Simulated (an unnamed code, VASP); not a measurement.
**KBr: VASP beside the unnamed code**

```
CELL_PARAMETERS angstrom
0.00000 3.35107 3.35107
3.35107 0.00000 3.35107
3.35107 3.35107 0.00000
ATOMIC_POSITIONS crystal
K 0.00000 0.00000 0.00000
Br 0.50000 0.50000 0.50000
```

The cell was built by a generator and needn't be a form met in nature.

Alike in both runs: functional PBE; k mesh 5 × 5 × 5; occupations fermi-dirac, width 0.0127 eV; no spin polarisation.

The unnamed code relaxed the structure, and its values are those at the end. VASP's run is a single point on that final structure, the one shown.

```csv
,VASP,unnamed code
version,VASP 6.6.1,unnamed code
potentials or method,"VASP PAW PBE potentials, release 64 (K_sv, Br)",PAW plane waves
plane-wave cutoff (eV),520,420
valence electrons in the cell,16,16
```

The unnamed code gave:

| Item | Value |
| --- | --- |
| gap on the k mesh at the Fermi level (eV) | 4.31 |
| pressure (GPa) | 0.0 |

Task: Estimate VASP's values.

Result: gap on the k mesh at the Fermi level (eV): 4.31; pressure (GPa): 0.1.

The unnamed code warned: «stress_scf_threshold_loose».

Run times:

|  | VASP | unnamed code |
| --- | --- | --- |
| wall time | not given | 2.5 s |
| run on | 1 core | 1 thread |
| processor | Intel Xeon 6975P-C (Granite Rapids) | Arm Neoverse V2 |
| launch command | `mpirun -np 1 vasp_std > vasp.out` | `dft run input.yaml --threads 1 --pin off --max-ram 2560MiB --backend cpu --events-out ev --progress --plain --runs-dir out` |

Each time is that of a single run on a shared host, so it is rough. The unnamed code's time covers its whole relaxation, of 4 steps. The unnamed code was a development build.
